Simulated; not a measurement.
Level of theory: DFT PBE, scalar-relativistic, plane waves, PAW. All cells share a 420 eV cutoff and Γ-centred k meshes spaced about 0.3 Å⁻¹ or finer (0.25 for metals, 2π included). Collinear spin where magnetic atoms keep a moment.

Relaxed structures of TlCrF₄, with energies over the first row. Coordination counts F atoms around Cr and Tl (those within 1.25 times the shortest such distance or 1.15 times the sum of covalent radii; a plus sign parts nearer from farther groups; the shortest distance is added where it is long for a bond).

| # | form | sites | V (Å³/atom) | coordination | ΔE (meV/atom) | moments |
| --- | --- | --- | --- | --- | --- | --- |
| 1 | P4/mmm | Cr 1d; Tl 1a; F 2h, 2e | 16.4 | Tl 8+8 from 3.1 Å, Cr 6 | 0 | ferromagnetic moments up to 2.3 μB |
| 2 | Cmmm | Cr 2c; Tl 2a; F 4h, 4i | 17.8 | Tl 6 from 2.7 Å, Cr 6 | 55 | ferromagnetic moments up to 2.3 μB |

A further structure, relaxed alike (ferromagnetic moments up to 2.2 μB):

```cif
data_structure
_symmetry_space_group_name_H-M 'I4/mmm'
_symmetry_Int_Tables_number 139
_cell_length_a 6.3995
_cell_length_b 6.3995
_cell_length_c 8.3072
_cell_angle_alpha 90.000
_cell_angle_beta 90.000
_cell_angle_gamma 90.000
_cell_volume 340.20
loop_
_atom_site_label
_atom_site_type_symbol
_atom_site_symmetry_multiplicity
_atom_site_Wyckoff_symbol
_atom_site_fract_x
_atom_site_fract_y
_atom_site_fract_z
_atom_site_occupancy
Cr1 Cr 2 b 0.00000 0.00000 0.50000 1
Tl1 Tl 2 a 0.00000 0.00000 0.00000 1
F1 F 8 h 0.20119 0.20119 0.50000 1
```

Question: Where does it fall in the ranking, and at what energy?

Answer: It is the highest, 288 meV/atom above row 1, with space group I4/mmm (No. 139) and 28.4 Å³/atom. Counting F atoms around Cr and Tl, this cell has Tl 4 from 2.7 Å, Cr 4 and row 1 has Tl 8+8 from 3.1 Å, Cr 6. Cr is surrounded by 4 F at 1.82 Å; Tl is surrounded by 4 F at 2.70 Å; F is surrounded by 1 Cr at 1.82 Å, 2 F at 2.57 Å and 1 Tl at 2.70 Å.

Weakly bound directions are ill-defined at this level, which has no dispersion term (P4/mmm, Cmmm, I4/mmm), and this can change margins and order among such cells. These runs have no spin–orbit coupling, which can matter for Tl. No Hubbard U is applied to the 3d shell of Cr. The magnetic state reached may not be the lowest. With atoms moved at random, row 2 came back. Row 1 and the further cell had no clear such test and can be saddle points. Some structure types and database cells were kept out of the candidates from the start, so a known form may be missing.

Time and hardware: 3 of the runs behind this (PBE cell relaxation; inputs of 6 atoms) took 45 to 96 s of wall time each, on one thread of Intel Xeon 6975P-C (Granite Rapids). Launch command: `dft run input.yaml --threads 1 --pin off --max-ram 2560MiB --backend cpu --events-out ev --progress --plain --runs-dir out`. The hosts were shared, and the program was a development build.
